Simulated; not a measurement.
Input

```yaml
crystal:
  lattice:
    - [0.0, 2.8435931986, 2.8435931986]
    - [2.8435931986, 0.0, 2.8435931986]
    - [2.8435931986, 2.8435931986, 0.0]
  atoms:
    - { symbol: Pd, position: [0.125, 0.125, 0.125], spin: -0.467 }
    - { symbol: Pd, position: [0.875, 0.875, 0.875], spin: -0.467 }
hamiltonian:
  xc: pbesol
  pseudopotentials:
    kind: paw
    paw:
      Pd: "pseudopotentials/Pd.paw"
basis:
  ecutwfc: 420
  fft_grid_basis: typed
kpoints:
  mp_grid: { grid: [11, 11, 11], shift: [0, 0, 0] }
magnetization:
  spin_polarized: true
scf:
  occupations: { method: fermi_dirac, width: 0.05 }
  lower_state_search: "off"
output:
  stress: true
```

Output

```
Warning: the record states the generating functional pbe (its physics header spells it `PBE`), which answers neither for hamiltonian.xc's functional nor for the pbesol family's — results may be inconsistent (PPs are generated against a specific XC)
Engine: dft, aarch64-unknown-linux-gnu
Pseudopotentials: kind: paw
Pseudopotential: Pd, paw, valence charge 18, recommended cutoff 420 eV (normal) 
Functional definition: PBEsol
  exchange = pbesol_x
  correlation = pbesol_c
Crystal: 2 atoms, lattice volume = 45.987 Å³
Basis set: ecut = 420 eV, 893 PW (Γ)
Bands: 23, of which v1, the nominal top of the filled ones, is band 18 counted from 1 (17 counted from 0)
Symmetry: 48 space group operations
Space group: Fd-3m (ITA 227), of the structure as read, at distance tolerance 3.6e-5 Å
Magnetic group: BNS 227.128 (UNI 1630), of the structure as read, at distance tolerance 3.6e-5 Å
k-points: 56 of 1331
Non-local potential: Pd, projectors of the file, l = 0: 2, l = 1: 2, l = 2: 2, l = 3: 1
PAW form: soft (Blöchl's): semilocal exchange-correlation on the pseudo side does not see the compensation charge
PAW frozen core: Pd, regenerated for the run's functional, and the local potential with it (the file was generated under x = pbe(κ = 0.804, μ = 0.2195149727645171), c = pbe(β = 0.06672455060314922))
PAW one-centre angular grid: Pd, 590 points (default); XC on 64 Gauss nodes
Initial density: superposition of atomic densities (chi_scale 0.1, normalization cell)
Starting moments: Σ|m| = 0.934 μB on 2 of 2 sites
Initial wavefunctions: pseudopotential atomic-orbital guess
Functional: x = pbesol(κ = 0.804, μ = 0.12345679012345678), c = pbesol(β = 0.046)
SCF iter   1: F=—  HF=-13813.156429 eV  |F-HF|=—  |Δ(HF+E_count)|=         —  Δρ=7.43e-2 (↑6.93e-2 ↓7.43e-2)  dr2=1.15e1  dr2_m=9.68e-3  M=-0.836 μB ∫|m|=0.840 μB  β_m=0.30  ethr=3.10e-3  ⟨swp⟩=5.7  Hψ=10607  notcnv=0
SCF iter   2: F=—  HF=-13811.241430 eV  |F-HF|=—  |Δ(HF+E_count)|=    1.91e0  Δρ=3.61e-2 (↑3.61e-2 ↓3.28e-2)  dr2=2.80e0  dr2_m=2.70e-3  M=-0.936 μB ∫|m|=0.942 μB  β_m=1.00  ethr=3.10e-3  ⟨swp⟩=2.2  Hψ=5168  notcnv=0
SCF iter   3: F=—  HF=-13810.643069 eV  |F-HF|=—  |Δ(HF+E_count)|=   5.98e-1  Δρ=1.17e-2 (↑1.14e-2 ↓1.17e-2)  dr2=1.35e-1  dr2_m=1.14e-3  M=-0.968 μB ∫|m|=0.984 μB  β_m=1.00  ethr=3.10e-3  ⟨swp⟩=2.3  Hψ=4590  notcnv=0
SCF iter   4: F=—  HF=-13810.628272 eV  |F-HF|=—  |Δ(HF+E_count)|=   1.48e-2  Δρ=2.07e-3 (↑2.03e-3 ↓2.07e-3)  dr2=5.53e-3  dr2_m=1.88e-5  M=-0.961 μB ∫|m|=0.981 μB  β_m=0.30  ethr=3.75e-4  ⟨swp⟩=2.0  Hψ=5627  notcnv=0  defer=6
SCF iter   5: F=—  HF=-13810.626484 eV  |F-HF|=—  |Δ(HF+E_count)|=   1.79e-3  Δρ=8.38e-4 (↑8.38e-4 ↓7.76e-4)  dr2=4.20e-4  dr2_m=3.07e-5  M=-0.972 μB ∫|m|=0.992 μB  β_m=1.00  ethr=1.54e-5  ⟨swp⟩=2.0  Hψ=3388  notcnv=0  defer=6
SCF iter   6: F=—  HF=-13810.627730 eV  |F-HF|=—  |Δ(HF+E_count)|=   1.25e-3  Δρ=3.88e-4 (↑1.16e-4 ↓3.88e-4)  dr2=1.18e-4  dr2_m=1.05e-5  M=-0.976 μB ∫|m|=0.997 μB  β_m=1.00  ethr=1.17e-6  ⟨swp⟩=2.0  Hψ=4586  notcnv=0  defer=6
SCF iter   7: F=—  HF=-13810.627849 eV  |F-HF|=—  |Δ(HF+E_count)|=   1.19e-4  Δρ=1.92e-4 (↑1.92e-4 ↓1.40e-4)  dr2=2.81e-6  dr2_m=1.07e-5  M=-0.981 μB ∫|m|=1.002 μB  β_m=1.00  ethr=3.27e-7  ⟨swp⟩=2.4  Hψ=3702  notcnv=0  defer=6
SCF iter   8: F=—  HF=-13810.627936 eV  |F-HF|=—  |Δ(HF+E_count)|=   8.76e-5  Δρ=1.27e-4 (↑6.23e-5 ↓1.27e-4)  dr2=2.98e-6  dr2_m=3.60e-6  M=-0.984 μB ∫|m|=1.006 μB  β_m=1.00  ethr=7.80e-9  ⟨swp⟩=2.0  Hψ=4522  notcnv=0  defer=6
SCF iter   9: F=—  HF=-13810.627990 eV  |F-HF|=—  |Δ(HF+E_count)|=   5.37e-5  Δρ=8.81e-5 (↑8.81e-5 ↓7.04e-5)  dr2=2.29e-7  dr2_m=2.59e-6  M=-0.986 μB ∫|m|=1.008 μB  β_m=0.30  ethr=7.80e-9  ⟨swp⟩=1.9  Hψ=3805  notcnv=0  defer=6
Mixer restart at iter 9: flushing history
spin-set hold released at iteration 9 (site moments contracting): the magnetisation degrees of freedom join the quasi-Newton model from the next iteration; the mixer history was flushed
SCF iter  10: F=—  HF=-13810.628028 eV  |F-HF|=—  |Δ(HF+E_count)|=   3.76e-5  Δρ=9.82e-5 (↑9.82e-5 ↓9.32e-5)  dr2=6.16e-8  dr2_m=3.80e-6  M=-0.987 μB ∫|m|=1.009 μB  β_m=0.65  ethr=2.78e-10  ⟨swp⟩=4.0  Hψ=8231  notcnv=0
SCF iter  11: F=—  HF=-13810.628071 eV  |F-HF|=—  |Δ(HF+E_count)|=   4.28e-5  Δρ=1.18e-4 (↑1.18e-4 ↓6.66e-5)  dr2=1.62e-6  dr2_m=3.54e-6  M=-0.992 μB ∫|m|=1.014 μB  β_m=0.82  ethr=1.71e-10  ⟨swp⟩=5.0  Hψ=9754  notcnv=0
SCF iter  12: F=—  HF=-13810.628073 eV  |F-HF|=—  |Δ(HF+E_count)|=   2.23e-6  Δρ=9.31e-5 (↑2.65e-5 ↓9.31e-5)  dr2=6.73e-6  dr2_m=5.58e-7  M=-0.992 μB ∫|m|=1.015 μB  β_m=0.73  ethr=1.71e-10  ⟨swp⟩=3.0  Hψ=5796  notcnv=0  defer=6
iter 13 did not close the SCF: its close was put off for a magnetic moment that had not settled (scf_convergence_deferred on its scf_iter line)
SCF iter  13: F=-13810.628072 eV  HF=-13810.628072 eV  |F-HF|=1.14e-9  |Δ(HF+E_count)|=   1.08e-6  Δρ=2.96e-6 (↑2.96e-6 ↓1.28e-6)  dr2=1.31e-9  dr2_m=1.75e-9  M=-0.994 μB ∫|m|=1.017 μB  β_m=0.87  ethr=1.71e-10  ⟨swp⟩=2.0  Hψ=9635  notcnv=0
SCF iter  14: F=-13810.628072 eV  HF=-13810.628072 eV  |F-HF|=9.09e-11  |Δ(HF+E_count)|=   2.06e-9  Δρ=5.28e-7 (↑5.28e-7 ↓2.93e-7)  dr2=6.13e-12  dr2_m=6.80e-11  M=-0.994 μB ∫|m|=1.017 μB  ethr=3.65e-12  ⟨swp⟩=1.0  Hψ=6813  notcnv=0
SCF 1 converged in 14 iterations: F = -13810.628072 eV  dr2 = 6.13e-12
SCF converged after 14 iterations
Magnetization: -0.9937 μB (17.5032 up, 18.4968 down)
Absolute magnetization: 1.0166 μB (∫|ρ↑−ρ↓|, with the PAW one-centre terms)
Spin contamination: 0.0055 ħ² per cell (⟨S²⟩ above its minimum at these occupations)
Per-site moments (μB) at R_I (Å): [(-0.47604957899025957, 1.0158323785567023), (-0.4760495789902596, 1.0158323785567023)]
Free energy (F): -13810.628072 eV
Harris-Foulkes:  -13810.628072 eV  (|F-HF|=9.09e-11)
Internal energy: -13810.593011 eV  (E = F + TS)
E sigma→0 (E₀):  -13810.610541 eV
Entropy (-TS):   -0.035061 eV (-17.531 meV/atom)
Fermi energy:    10.843948 eV
--- Per-component energies (eV) ---
  E_band       = -592.650233
  E_kinetic    = 1027.113294
  E_local      = -5332.169914  (includes V_loc(G=0)·N_el)
  E_nonlocal   = 440.293760
  E_hartree    = 2176.093071
  E_xc         = -332.176698
  E_vxc        = -418.030242  (∫ρ·V_xc dr)
  E_paw        = -7371.290501  (= ΣΔE_a)
  E_vpaw       = -662.043647  (= ΣTr[D̂ρ^β])
  E_aug_tail   = 0.000385  (compensation charges beyond the density's cutoff)
  E_ewald      = -4419.061456
  E_core_change = 0.605048  (= ΣΔE_core)
  E_smearing   = -0.035061  (= −TS)
  E_closure    = -0.000000  (closes the sum)
  Σ components = -13810.628072   (vs F -13810.628072, Δ=0.00e0)
--- Stress (GPa, compression-positive) ---
       -0.054723      -0.000000      -0.000000
       -0.000000      -0.054723      -0.000000
        0.000000      -0.000000      -0.054723
  P = ⅓ Tr σ = -0.0547 GPa (-0.547 kbar)
```

Time and hardware: the PBEsol equation of state behind this (2 atoms in its input) took 4.7 s (wall time) on 2 threads (processor not recorded). The program was a development build.
